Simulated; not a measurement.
Recipe of this trial structure of Be3ZnTe4: species swapped into a database cell of MgMn3Te4 (P-4m2, No. 115), with Zn on the Mg sites and Be on the Mn sites. The dimensions are guesses.

```
Be Zn Te
1.0
     4.35828    0.00000    0.00000
     0.00000    4.35828    0.00000
     0.00000    0.00000   12.26038
Be Zn Te
3 1 4
Direct
  0.50000 0.50000 0.74759
  0.00000 0.00000 0.50000
  0.50000 0.50000 0.25241
  0.00000 0.00000 0.00000
  0.00000 0.50000 0.62406
  0.50000 0.00000 0.37594
  0.00000 0.50000 0.12904
  0.50000 0.00000 0.87096
```

Theory: DFT PBE, scalar-relativistic, plane waves, PAW. Cutoff 420 eV, Gaussian smearing, Γ-centred meshes. Cell and atoms relax first on a coarse mesh, the cell is then made exact in the group found at 0.06 to 0.08 Å, and last on a converged mesh; the steps can't lower the symmetry of their start. No spin polarisation.

A guess keeps its type if space group and coordination stay and the shape of the cell changes little (axis ratios within about 15 %, angles within 6°); the volume may change.

Problem. Does it keep its structure type, or change into something else?

Solution. It keeps its type. The symmetry stays P-4m2 (No. 115). The volume per atom shrinks by 16.5 %, from 29.1 to 24.3 Å³. The shortest distance goes from 2.65 Å (Be–Te) to 2.46 Å (Be–Te). The ratio c/a of the conventional cell changes by a factor of 1.01. Counting neighbours within 15 % of an atom's shortest distance, the start has Be 4, Te 4, Zn 4 and the end Be 4, Te 4, Zn 4.

The zero of energy is the elements' standard structures at the same level; no fitted shifts are applied.

Problem. At what energy does it end?

Solution. −0.370 eV/atom. It lies below the elements, which doesn't yet make it stable against other compounds or structures.

The last run used an 8×8×4 mesh (in the run's order of axes) for its 8-atom cell and Gaussian smearing of 0.02 eV. These runs have no spin–orbit coupling, which can matter for Te. The reference form of Te is held partly by dispersion forces, which this level lacks. A later test with randomly moved atoms came back to the same energy, though modes that don't fit the test's cell weren't probed.

Of two of the runs behind this (PBE cell relaxation; inputs of 8 atoms), the shorter needed 28 s of wall time and the longer 89 s, on one thread of Intel Xeon 6975P-C (Granite Rapids). Launch command: `dft run input.yaml --threads 1 --pin off --max-ram 2560MiB --backend cpu --events-out ev --progress --plain --runs-dir out`. The hosts were shared with other jobs. The program was a development build.
